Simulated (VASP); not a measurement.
Write the native input for VASP 6.6.1 that does the following.

* Task: single point
* Functional: PBE
* Potentials or basis: VASP PAW PBE potentials, release 64 (As, S)
* Cutoff: 520 eV
* k mesh: 10 × 10 × 10
* Occupations: fermi-dirac, width 0.05 eV
* Spin: no spin polarisation
* Further INCAR settings: ALGO = Normal; EDIFF = 1e-07; NBANDS = 19

The structure of AsS lies in POSCAR:

```
AsS
1.0
   -1.9604140200      1.9604140200      5.8383911400
    1.9604140200     -1.9604140200      5.8383911400
    1.9604140200      1.9604140200     -5.8383911400
As S
2 2
Direct
    0.3230000100      0.3230000100      0.0000000000
    0.6769999900      0.6769999900      0.0000000000
    0.1110000000      0.1110000000      0.0000000000
    0.8890000000      0.8890000000      0.0000000000
```

The cell was built by a generator and needn't be a form met in nature.

One way to write it, as run:

INCAR

```
ALGO = Normal ; EDIFF = 1E-7
ENCUT = 520 ; GGA = PE
ISIF = 2 ; ISMEAR = -1
LASPH = True ; LCHARG = True
LELF = True ; LREAL = False
LVHAR = True ; LWAVE = False
NBANDS = 19 ; NELM = 60
PREC = Accurate ; SIGMA = 0.05
```

KPOINTS

```
k-points
0
Gamma
  10 10 10
```

Potentials or basis: VASP PAW PBE potentials, release 64 (As, S).

Command:

```bash
$ cat potpaw_PBE.64/As/POTCAR potpaw_PBE.64/S/POTCAR > POTCAR
$ mpirun -np 1 vasp_std > vasp.out
```

It gave:

```yaml
Pressure: -2.8 GPa
Largest_force: 1.359 eV/Å
Band_gap_on_the_k_mesh: none (metal or under the smearing width)
```

Caveat: forces of over 1 eV/Å show positions far from the minimum, so gaps and moduli don't describe the material at rest.

It took 4.4 min on 1 thread of Intel(R) Xeon(R) Platinum 8259CL CPU @ 2.50GHz (Skylake/Cascade Lake) (shared host), peak memory 0.41 GiB.
